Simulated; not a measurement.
Level of theory: DFT PBE, scalar-relativistic, plane waves, PAW. Cutoff 420 eV, Γ-centred meshes of about 0.25 Å⁻¹ or finer for metals and 0.3 Å⁻¹ for insulators (2π included), Gaussian smearing. No spin polarisation.

These are static total energies at zero pressure.

Two relaxed structures of ZnCdSe2:

A.

```cif
data_structure
_symmetry_space_group_name_H-M 'I-42d'
_symmetry_Int_Tables_number 122
_cell_length_a 5.9804
_cell_length_b 5.9804
_cell_length_c 11.8203
_cell_angle_alpha 90.000
_cell_angle_beta 90.000
_cell_angle_gamma 90.000
_cell_volume 422.76
loop_
_atom_site_label
_atom_site_type_symbol
_atom_site_symmetry_multiplicity
_atom_site_Wyckoff_symbol
_atom_site_fract_x
_atom_site_fract_y
_atom_site_fract_z
_atom_site_occupancy
Zn1 Zn 4 a 0.00000 0.00000 0.00000 1
Cd1 Cd 4 b 0.50000 0.00000 0.25000 1
Se1 Se 8 d 0.25000 0.27678 0.37500 1
```

B.

```cif
data_structure
_symmetry_space_group_name_H-M 'Pmc2_1'
_symmetry_Int_Tables_number 26
_cell_length_a 4.1949
_cell_length_b 7.3192
_cell_length_c 6.9051
_cell_angle_alpha 90.000
_cell_angle_beta 90.000
_cell_angle_gamma 90.000
_cell_volume 212.01
loop_
_atom_site_label
_atom_site_type_symbol
_atom_site_symmetry_multiplicity
_atom_site_Wyckoff_symbol
_atom_site_fract_x
_atom_site_fract_y
_atom_site_fract_z
_atom_site_occupancy
Zn1 Zn 2 a 0.00000 0.83901 0.49857 1
Cd1 Cd 2 b 0.50000 0.33035 0.50220 1
Se1 Se 2 a 0.00000 0.84895 0.85915 1
Se2 Se 2 b 0.50000 0.31902 0.89008 1
```

Task: Which is lower in energy, and by how much?

Result: A is lower, by 7 meV/atom. A has the chalcopyrite type, space group I-42d (No. 122), 26.4 Å³/atom and a gap of 0.75 eV on its mesh; B has Zn and Cd ordered on wurtzite sites, space group Pmc2_1 (No. 26), 26.5 Å³/atom and a gap of 0.75 eV. In A, around Zn lie 4 Se at 2.49 Å; Cd has 4 Se at 2.68 Å; around Se lie 2 Zn at 2.49 Å and 2 Cd at 2.68 Å. In B, Zn has 4 Se at 2.48–2.51 Å; Cd has 4 Se at 2.66–2.68 Å; Se on its first site has 2 Zn at 2.48–2.49 Å and 2 Cd at 2.66 Å; 1 more site not described. Both come from trial cells of a structure search.

Kohn–Sham gaps at this level usually fall short of measured ones. With atoms moved at random, A and B came back.

Cost: of two of the runs behind this (PBE cell relaxation; inputs of 8 atoms), the shorter took 2.2 min of wall time and the longer 3.4 min, on one thread of Arm Neoverse V2. Launch command: `dft run input.yaml --threads 1 --pin off --max-ram 2560MiB --backend cpu --events-out ev --progress --plain --runs-dir out`. The hosts were shared, and the program was a development build.
